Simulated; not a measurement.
Theory: DFT PBE, scalar-relativistic, plane waves, PAW. The screen uses 420 eV, coarse Γ-centred meshes (up to 0.6 Å⁻¹ on the start cell), Gaussian smearing of 0.2 eV, tolerances of 0.08 eV/Å and 0.8 GPa and 16 steps at most, with the symmetry of each start kept. No spin polarisation. Energies are free energies per atom, good to about 0.1 eV/atom between metallic cells, end volumes are rough, and groups of ends are read at 0.1 Å.

Two unrelaxed guesses for ZrC:

Cell 1.

Space group R3m:H (No. 160). a = 3.600 Å, b = 3.600 Å, c = 8.226 Å, α = 90.00°, β = 90.00°, γ = 120.00°
```json
{"atom": "Zr", "site": "3a", "symmetry": "3m", "x": "0.3333", "y": "0.6667", "z": "0.0353"}
{"atom": "C", "site": "3a", "symmetry": "3m", "x": "0.3333", "y": "0.6667", "z": "0.4699"}
```

Cell 2.

Space group P-3m1 (No. 164). a = 3.794 Å, b = 3.794 Å, c = 5.015 Å, α = 90.00°, β = 90.00°, γ = 120.00°
```
atom  site  symmetry       x       y       z
  Zr    1b      -3m. 0.0000  0.0000  0.5000
  Zr    1a      -3m. 0.0000  0.0000  0.0000
   C    2d       3m. 0.3333  0.6667  0.3031
```

**Question.** Which is lower as given, and which after relaxing?

**Answer.** As given, cell 1 is lower by 1.25 eV/atom. Relaxed, cell 1 is lower by 0.56 eV/atom, so the order holds. Cell 1 goes from R3m at 15.4 Å³/atom to Fm-3m at 13.0 Å³/atom and gains 0.43 eV/atom. Cell 2 goes from P-3m1 at 15.6 Å³/atom to P6_3/mmc at 13.8 Å³/atom and gains 1.13 eV/atom. The closest pair in cell 1 goes from Zr–C at 2.24 Å to Zr–C at 2.35 Å. At the end: counting C atoms around Zr (those within 1.25 times the shortest such distance or 1.15 times the sum of covalent radii), cell 1 and cell 2 both have Zr 6.

Run times: of two of the runs behind this (PBE cell relaxation; inputs of 2 to 4 atoms), the shorter took 14 s of wall time and the longer 19 s, on one thread of Arm Neoverse V1. Launch command: `dft run input.yaml --threads 1 --pin off --max-ram 2560MiB --backend cpu --events-out ev --progress --plain --runs-dir out`. The hosts were shared with other jobs. The program was a development build.
